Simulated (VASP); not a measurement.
Input of a VASP 6.6.1 run:

File INCAR:

```
PREC = Accurate
ENCUT = 520
EDIFF = 1E-6
ISMEAR = 0
SIGMA = 0.03
LREAL = False
LASPH = True
NELM = 120
ALGO = Normal
ISIF = 3
LWAVE = False
LCHARG = False
GGA = PE
IBRION = 2
NSW = 90
EDIFFG = -0.01
KPAR = 4
```

Contents of KPOINTS:

```
regular mesh
0
Gamma
  6 6 6
```

Contents of POSCAR:

```
TaBr5
1.0
   -4.6360000000      4.6360000000      2.6640000000
    4.6360000000     -4.6360000000      2.6640000000
    4.6360000000      4.6360000000     -2.6640000000
Ta Br
1 5
Direct
    0.0000000000      0.0000000000      0.0000000000
    0.0772217400      0.7438524600      0.8210742000
    0.2561475400      0.0772217400      0.3333692800
    0.7438524600      0.9227782600      0.6666307200
    0.9227782600      0.2561475400      0.1789258000
    0.5000000000      0.5000000000      0.0000000000
```

Potentials or basis: VASP PAW PBE potentials, release 64 (Ta_pv, Br).

Launch:

```console
$ cat potpaw_PBE.64/Ta_pv/POTCAR potpaw_PBE.64/Br/POTCAR > POTCAR
$ mpirun -np 4 vasp_std > vasp.out
```

**Question.** Predict the relaxed cell.

**Answer.** a = 7.299 Å, b = 7.299 Å, c = 7.299 Å, α = 97.56°, β = 97.56°, γ = 137.48°.

**Question.** Estimate the band gap on the k mesh.

**Answer.** 1.51 eV, direct.

**Question.** What does it give for the relaxed volume?

**Answer.** 40.82 Å³/atom.

**Question.** Predict the space group after relaxing (to 0.05 Å).

**Answer.** I4/m (No. 87).

Final structure:
```
CELL_PARAMETERS angstrom
-4.80990 4.80990 2.64692
4.80990 -4.80990 2.64692
4.80990 4.80990 -2.64692
ATOMIC_POSITIONS crystal
Ta 0.00000 0.00000 0.00000
Br 0.06953 0.75123 0.82076
Br 0.24877 0.06953 0.31829
Br 0.75123 0.93047 0.68171
Br 0.93047 0.24877 0.17924
Br 0.50000 0.50000 0.00000
```

Caveat: spin-orbit coupling is left out, which moves the levels of the heavy elements. PBE gaps usually lie below the measured ones, often by a third to a half.

The PBE cell relaxation behind this (6 atoms in its input) needed 7.5 min on 4 MPI ranks of Intel Xeon Platinum 8488C (Sapphire Rapids). The host was shared with other jobs.
